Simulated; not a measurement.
Zr₃SiO₈ on the sites of tetragonal HfO2 (relaxed group Pmm2) (it has left that coordination), relaxed with r2SCAN in a PAW code: the symmetry is Pmm2 (No. 25, orthorhombic); a = 3.424 Å, b = 7.152 Å, c = 5.410 Å in the conventional setting, 11.04 Å³ an atom. Zr has 7 O at 1.90–2.47 Å; Zr has 8 O at 2.01–2.32 Å; O has 1 Si at 1.69 Å and 3 Zr at 2.29–2.47 Å; O has 3 Zr at 2.01–2.31 Å; O has 4 Zr at 2.01–2.34 Å; O has 4 Zr at 2.11–2.32 Å; Si has 4 O at 1.69–1.83 Å; O has 2 Si at 1.83 Å (further sites aren't listed). The primitive cell holds 12 atoms in 132.48 Å³. No spin polarisation and no zero-point or thermal motion; the cell was built from a prototype and may be hypothetical.

Computed values: HSE06 (4×2×4) gives a least gap of 4.46 eV, with the direct gap within 0.05 eV of it. PBEsol's static dielectric constant, on its own cell and averaged over directions, is 52.6.

(1) What is the density?

(2) At what wavelength does absorption set in by HSE06, excitons left aside?

(3) As a gate dielectric 2.5 nm thick, what equivalent oxide thickness and capacitance would it have, with 3.9 for amorphous SiO₂?

Results:

(1) The cell holds 3 Zr, 8 O, 1 Si: M = 3×91.224 + 8×15.999 + 1×28.085 = 429.75 u in V = 132.48 Å³. ρ = 1.66054 × M/V = 1.66054 × 429.75/132.48 = 5.387 g/cm³, for the static r2SCAN lattice.

(2) λ = 1239.84 eV nm/E: 278 nm for the least gap. That lies in the ultraviolet, so by this gap the crystal is transparent to visible light.

(3) EOT = t × 3.9/κ = 2.5 × 3.9/52.6 = 0.19 nm; C/A = ε₀κ/t = 8.854 × 52.6/2.5 = 186.3 fF/µm². This takes the ideal crystal's mean κ, without interface layers; the tensor is anisotropic (19.7, 36.3, 101.7), so an oriented film differs.

The meshes of the hybrids are coarse, so their gaps aren't converged to the digits shown.

For a response run the program warns that the ground state's bands aren't all converged, so ε∞ carries an extra error.

Wall-clock times: PBE band structure (12 atoms), 11 s; r2SCAN relaxation (12 atoms), 39 s; PBE relaxation (12 atoms), 51 s; PBEsol phonon run, 54 s; PBEsol relaxation (12 atoms), 61 s; HSE06 single point (12 atoms), 63 s. They ran on one NVIDIA H100 GPU, with 2 threads of AMD EPYC 7R13 (Zen 3). Each time covers all that its run computed. The hosts were shared with other jobs. The program was a development build.
